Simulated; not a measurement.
All numbers below come from DFT PBE, scalar-relativistic, plane waves, PAW. Cutoff 420 eV, Γ-centred meshes of about 0.25 Å⁻¹ or finer for metals and 0.3 Å⁻¹ for insulators (2π included), Gaussian smearing. Collinear spin where magnetic atoms keep a moment.

These are static total energies at zero pressure.

Two forms of InRuF₄ were relaxed alike.

1. (ferromagnetic moments up to 1.6 μB)

```xyz
6
Lattice="-3.1999 3.1999 3.2561 3.1999 -3.1999 3.2561 3.1999 3.1999 -3.2561" Properties=species:S:1:pos:R:3 pbc="T T T"
In    0.0000    0.0000    0.0000
Ru    0.0000    0.0000    3.2561
F     1.3121    3.1999    0.0000
F     1.8878    0.0000    3.2561
F     3.1999    1.3121    0.0000
F     0.0000    1.8878    3.2561
```

2. (ferromagnetic moments up to 0.4 μB)

```xyz
6
Lattice="3.1854 0.0000 0.0000 0.0000 4.2205 0.0000 0.0000 0.0000 7.8432" Properties=species:S:1:pos:R:3 pbc="T T T"
In    0.0000    0.0000    0.0000
Ru    1.5927    0.0000    3.9216
F     0.0000    0.0000    2.6200
F     0.0000    0.0000    5.2232
F     1.5927    2.1102    3.9216
F     0.0000    2.1102    0.0000
```

Task: Which would you expect to be lower, and how large is the difference?

Result: Cell 1 is lower, by 12 meV/atom. Cell 1 has space group I4/mmm (No. 139), 22.2 Å³/atom and a gap of 0.21 eV on its mesh; cell 2 has space group Pmmm (No. 47), 17.6 Å³/atom and no gap. Counting F atoms around In and Ru (those within 1.25 times the shortest such distance or 1.15 times the sum of covalent radii, 1.27 where that leaves under three; a plus sign parts nearer from farther groups; the shortest distance is added where it exceeds 1.18 times the sum of covalent radii), cell 1 has In 16 from 3.5 Å, Ru 4 and cell 2 has In 2+2, Ru 6. In cell 1, In is surrounded by 2 Ru at 3.26 Å and 8 F at 3.46 Å; around Ru lie 4 F at 1.89 Å and 2 In at 3.26 Å; around F lie 1 Ru at 1.89 Å, 3 F at 2.62–2.67 Å and 2 In at 3.46 Å. In cell 2, around In lie 2 F at 2.11 Å and 2 F at 2.62 Å; Ru is surrounded by 6 F at 2.06–2.11 Å; around F on a site of symmetry mm2 lie 2 Ru at 2.06 Å; 2 more sites not described. Both come from trial cells of a structure search, whose lowest cell (I4/mcm, 16.4 Å³/atom) lies 128 meV/atom below the lower of the two.

For metals, differences of a few meV/atom aren't resolved. Weakly bound directions are ill-defined at this level, which has no dispersion term (I4/mmm, Pmmm), and this can change margins and order among such cells. Kohn–Sham gaps at this level usually fall short of measured ones. Another magnetic order may lie lower. Small gaps are read on the mesh alone, and bands can cross between its points. Cells relaxed within their symmetry can be saddle points. Some types were kept out of the candidates beforehand, so the set may lack a known form.

Cost: 3 of the runs behind this (PBE cell relaxation; inputs of 6 to 12 atoms) needed 6.9 to 29 min of wall time each, on one thread of Arm Neoverse N1. Launch command: `dft run input.yaml --threads 1 --pin off --max-ram 2560MiB --backend cpu --events-out ev --progress --plain --runs-dir out`. The hosts were shared, and the program was a development build.
